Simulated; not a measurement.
# Stability checks on a candidate for Y3ScO6

It was reached by relaxing an invented guess, and it needn't be the stable form of this composition.

Level of theory: DFT PBE, scalar-relativistic, plane waves, PAW. The final run on the 10-atom cell used 420 eV, a Γ-centred 6×6×6 mesh, 0.02 eV smearing and no spin polarisation.

```yaml
crystal:
  lattice:
    - [2.84748, 1.64399, 4.97490]
    - [-2.84748, 1.64399, 4.97490]
    - [0.00000, -3.28798, 4.97490]
  atoms:
    - { symbol: Y, position: [0.14125, 0.14125, 0.14125] }
    - { symbol: Y, position: [0.35877, 0.35877, 0.35877] }
    - { symbol: Y, position: [0.86118, 0.86118, 0.86118] }
    - { symbol: Sc, position: [0.64638, 0.64638, 0.64638] }
    - { symbol: O, position: [0.27588, 0.93545, 0.53977] }
    - { symbol: O, position: [0.02962, 0.45708, 0.75463] }
    - { symbol: O, position: [0.45708, 0.75463, 0.02962] }
    - { symbol: O, position: [0.53977, 0.27588, 0.93545] }
    - { symbol: O, position: [0.93545, 0.53977, 0.27588] }
    - { symbol: O, position: [0.75463, 0.02962, 0.45708] }
```

The zero of energy is the elements' standard structures at the same level (O₂ as a molecule); no fitted shifts are applied.

Question: These tests were run: energy against the elements; random kick, then relaxation without symmetry; phonons on a 2×2×2 q mesh. What do they show?

Answer:

| test | result |
| --- | --- |
| energy against the elements | −3.511 eV/atom |
| random kick, then relaxation without symmetry | returns |
| phonons on a 2×2×2 q mesh | no imaginary mode on the mesh |

It fails none of these tests. Other phases of the system weren't compared here, so this isn't yet thermodynamic stability.

The kick test ran on a coarse mesh. The run for the phonons used a 6×6×6 k mesh.

Wall times, where recorded: PBE single point (10 atoms), 11 s; PBE cell relaxation (2 runs, 10 atoms), 44 to 76 s each; PBE phonon run, 42 min. They ran on 4 threads of Intel Xeon at 2.7 GHz. Launch command: `dft run input.yaml --threads 4 --pin off --max-ram 8192MiB --backend cpu --events-out ev --progress --plain --runs-dir out`. This isn't a like-for-like benchmark. The hosts were shared, and the program was a development build.
